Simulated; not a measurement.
**Relaxing vanadium (fcc)**

Level of theory: DFT, PBE, plane waves (420 eV) with PAW, scalar-relativistic.

k-point mesh 14×14×14, Fermi-Dirac smearing 0.1 eV, no spin polarisation. Cell and atoms relax.

Starting structure:

```
CELL_PARAMETERS angstrom
0.00000 1.90500 1.90500
1.90500 0.00000 1.90500
1.90500 1.90500 0.00000
ATOMIC_POSITIONS crystal
V 0.00000 0.00000 0.00000
```

Question: What cell does the relaxation end in?

Answer: Fm-3m with a = 3.819 Å; 13.92 Å³ per atom against 13.83 at the start (0.7 %).

Question: How much energy does the relaxation gain?

Answer: 0.4 meV per atom.

Path of the relaxation (the plane waves are chosen anew near the end, which can shift the energy a little):

```csv
step,E − E(final) (meV/atom),V (Å³/atom),P (GPa),max force (eV/Å)
0,0.37,13.827,1.22,0.000
1,0.08,13.940,-0.24,0.000
2,0.06,13.921,0.00,0.000
3,0.00,13.921,0.00,0.000
```

Run time: the PBE relaxation behind this took 7.3 s of wall time on one thread of Intel Xeon Platinum 8259CL (Skylake/Cascade Lake). The host was shared with other jobs. The program was a development build.
